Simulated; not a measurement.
Trial structures of Sn2TeAs4: starts and ends

The calculation used DFT PBE, scalar-relativistic, plane waves, PAW. All cells share a 420 eV cutoff and Γ-centred k meshes spaced about 0.3 Å⁻¹ or finer (0.25 for metals, 2π included). No spin polarisation in the final relaxations.

Each guess was relaxed in cell and atoms at zero pressure, within the symmetry of its start. These are static total energies at zero pressure. Coordination counts As or Te atoms around Sn (for each partner element, those within 1.25 times its shortest distance or 1.15 times the sum of covalent radii, where it is the nearest in units of that sum or under 1.3; a plus sign parts groups by distance over the sum of covalent radii).

```tsv
guess	made from	start group	V start (Å³/atom)	end group	V end (Å³/atom)	coordination at the end	gap on mesh (eV)	E over the lowest end (meV/atom)
1	CdIn2Se4 type	I-42m	28.9	I-42m	27.8	Sn 4	0	10
2	a cell proposed by chemical analogy	R-3m	25.3	R-3m	24.4	Sn 6	0	25
3	a cell proposed by chemical analogy	R-3m	25.3	R-3m	25.8	Sn 3+3	0	0
4	a cell proposed by chemical analogy	I-4	25.3	I-4	27.9	Sn 4	0	105
5	a cell proposed by chemical analogy	P-42m	25.3	P-42m	28.7	Sn 4	0	62
6	BaNi2P4 type	Immm	23.9	?	?	?	?	?
```

Guess 6 as it starts:

```cif
data_structure
_symmetry_space_group_name_H-M 'Immm'
_symmetry_Int_Tables_number 71
_cell_length_a 6.4599
_cell_length_b 7.0776
_cell_length_c 7.3169
_cell_angle_alpha 90.000
_cell_angle_beta 90.000
_cell_angle_gamma 90.000
_cell_volume 334.53
loop_
_atom_site_label
_atom_site_type_symbol
_atom_site_symmetry_multiplicity
_atom_site_Wyckoff_symbol
_atom_site_fract_x
_atom_site_fract_y
_atom_site_fract_z
_atom_site_occupancy
Sn1 Sn 4 f 0.23018 0.50000 0.00000 1
Te1 Te 2 a 0.00000 0.00000 0.00000 1
As1 As 4 h 0.00000 0.24921 0.50000 1
As2 As 4 j 0.50000 0.00000 0.23866 1
```

Problem. Predict the end of this guess and its energy over the lowest end.

Solution. It ends in space group I4/mmm (No. 139), with a = 6.834 Å, c = 9.013 Å, 30.1 Å³/atom and no gap. It lies 96 meV/atom over the lowest end, above guess 5 and below guess 4. Counting As or Te atoms around Sn, this end has Sn 4 and the lowest (guess 3) has Sn 3+3. This end holds As–As units of three or more atoms (shortest 2.45 Å); the lowest (guess 3) holds As–As nets (shortest 2.59 Å).

```
Sn Te As
1.0
    -3.41708    3.41708    4.50642
     3.41708   -3.41708    4.50642
     3.41708    3.41708   -4.50642
Sn Te As
2 1 4
Direct
  0.75000 0.25000 0.50000
  0.25000 0.75000 0.50000
  0.00000 0.00000 0.00000
  0.24640 0.50000 0.74640
  0.75360 0.50000 0.25360
  0.50000 0.24640 0.74640
  0.50000 0.75360 0.25360
```

The zero of energy is the elements' standard structures at the same level; no fitted shifts are applied. The references include grey tin.

Problem. Is the lowest end bound against the elements?

Solution. No: its formation energy is +0.05 eV/atom. A positive value: parting into the elements would lower its energy.

For metals, differences of a few meV/atom aren't resolved. Weakly bound directions are ill-defined at this level, which has no dispersion term (R-3m at 25.8 Å³/atom), and this can change margins and order among such cells. Spin–orbit coupling, which can matter for Te, is left out. The reference forms of As and Te are held partly by dispersion forces, which this level lacks. Cells relaxed within their symmetry can be saddle points; a later kick test found a lower structure for Sn2TeAs4 I-42m. A lower structure may well exist outside this small set. Some types were kept out of the candidates beforehand, so the set may lack a known form.

Time and hardware: 12 of the runs behind this (PBE cell relaxation; inputs of 7 atoms) took 42 s to 15 min of wall time each (median 2.3 min), on one thread of Intel Xeon Platinum 8488C (Sapphire Rapids). Launch command: `dft run input.yaml --threads 1 --pin off --max-ram 2560MiB --backend cpu --events-out ev --progress --plain --runs-dir out`. The hosts were shared with other jobs. The program was a development build.
